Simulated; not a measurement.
The calculation used an electronic-structure code, DFT PBE, scalar-relativistic, plane waves, PAW. All cells share a 420 eV cutoff and Γ-centred k meshes spaced at most about 0.3 Å⁻¹ (2π included). No spin polarisation in the final relaxations.

Temperature and zero-point effects are left out.

Compare these two cells of MgCd₃S₄, each relaxed at this level.

A. Space group Cmmm (No. 65), orthorhombic, a = 7.692 Å, b = 10.871 Å, c = 3.846 Å. Around Mg lie 6 S at 2.67–2.68 Å; Cd on a site of symmetry mmm has 6 S at 2.76–2.77 Å; Cd on a site of symmetry 2/m has 6 S at 2.72 Å; S on a site of symmetry m2m has 1 Mg at 2.68 Å and 5 Cd at 2.72–2.76 Å; S on a site of symmetry 2mm has 2 Mg at 2.67 Å and 4 Cd at 2.72–2.77 Å.

B. Space group I4/mmm (No. 139), tetragonal, a = 5.436 Å, c = 10.896 Å. Around Mg lie 6 S at 2.63–2.72 Å; Cd on a site of symmetry 4/mmm is surrounded by 6 S at 2.72–2.81 Å; around Cd on a site of symmetry -4m2 lie 6 S at 2.72 Å; around S on a site of symmetry 4mm lie 1 Mg at 2.63 Å and 5 Cd at 2.72–2.81 Å; S on a site of symmetry mmm has 2 Mg at 2.72 Å and 4 Cd at 2.72 Å.

Problem. Which arrangement of the elements on these sites is preferred, and by what margin?

Solution. They are level within the accuracy (under 1 meV/atom apart). The two share one framework of sites and differ in which element sits where. A has Mg and Cd ordered on rock salt sites, space group Cmmm (No. 65), 20.1 Å³/atom and a gap of 0.26 eV on its mesh; B has Mg and Cd ordered on rock salt sites, space group I4/mmm (No. 139), 20.1 Å³/atom and a gap of 0.25 eV. Counting S atoms around Cd and Mg (those within 1.25 times the shortest such distance or 1.15 times the sum of covalent radii), A and B both have Mg 6, Cd 6. Both come from invented guesses. A third cell relaxed alike, in P-43m, lies 112 meV/atom below the lower of the two.

Kohn–Sham gaps at this level usually fall short of measured ones. Cells relaxed within their symmetry can be saddle points.

Run times: 3 of the runs behind this (PBE cell relaxation; inputs of 8 atoms) took 25 to 78 s of wall time each, on one thread of AMD EPYC 9R45 (Zen 5). Launch command: `dft run input.yaml --threads 1 --pin off --max-ram 2560MiB --backend cpu --events-out ev --progress --plain --runs-dir out`. The hosts were shared, so the times are rough. The program was a development build.
